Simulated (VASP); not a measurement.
Runs of VASP 6.6.1 on Sc2C. It takes space group Fm-3m (No. 225, cubic). The conventional cell has a = 5.642 Å, b = 5.642 Å, c = 5.642 Å, α = 90.00°, β = 90.00°, γ = 90.00°. Sc (site symmetry -43m) has 4 C at 2.44 Å as nearest neighbours. C (site symmetry m-3m) has 8 Sc at 2.44 Å as nearest neighbours. The cell was built by a generator and needn't be a form met in nature.

```csv
level,smearing,gap on the mesh (eV),pressure (GPa),relaxed volume (Å³/atom)
PBEsol+D3(BJ),fermi-dirac 0.05 eV,none,0.0,(a)
PBEsol+D4,fermi-dirac 0.05 eV,none,0.0,(b)
PBEsol,fermi-dirac 0.05 eV,none,0.0,14.53
PBEsol+rVV10,fermi-dirac 0.05 eV,none,0.0,14.48
RPBE,gaussian 0.05 eV,none,0.0,15.42
```

Alike in all rows: task relaxation of cell and atoms; potentials or basis VASP PAW PBE potentials, release 64 (Sc_sv, C); no spin polarisation; cell relaxed; k mesh 8 × 8 × 8; cutoff (eV) 600.

Question: Fill in the values left out.

Answer: (a) 14.04; (b) 14.29.

Caveats: the PAW data sets were made with another functional, which shifts forces and pressure a little; pairwise dispersion overbinds metals, which lowers pressure and volume (some runs).

A k mesh can miss the band edges.

A gap of «none» marks a metal or a gap under the smearing width.

Not every run made on this cell is shown here.

Time and hardware: 5 timed runs behind this (inputs of 3 atoms) took 50 s to 3.1 min of wall time each (median 66 s), on one MPI rank of Intel Xeon Platinum 8259CL (Skylake/Cascade Lake) or Intel Xeon Platinum 8488C (Sapphire Rapids). Among them: RPBE cell relaxation, 50 s; PBEsol+D4 cell relaxation, 67 s. The times give a sense of scale, and aren't a controlled comparison. The hosts were shared with other jobs.
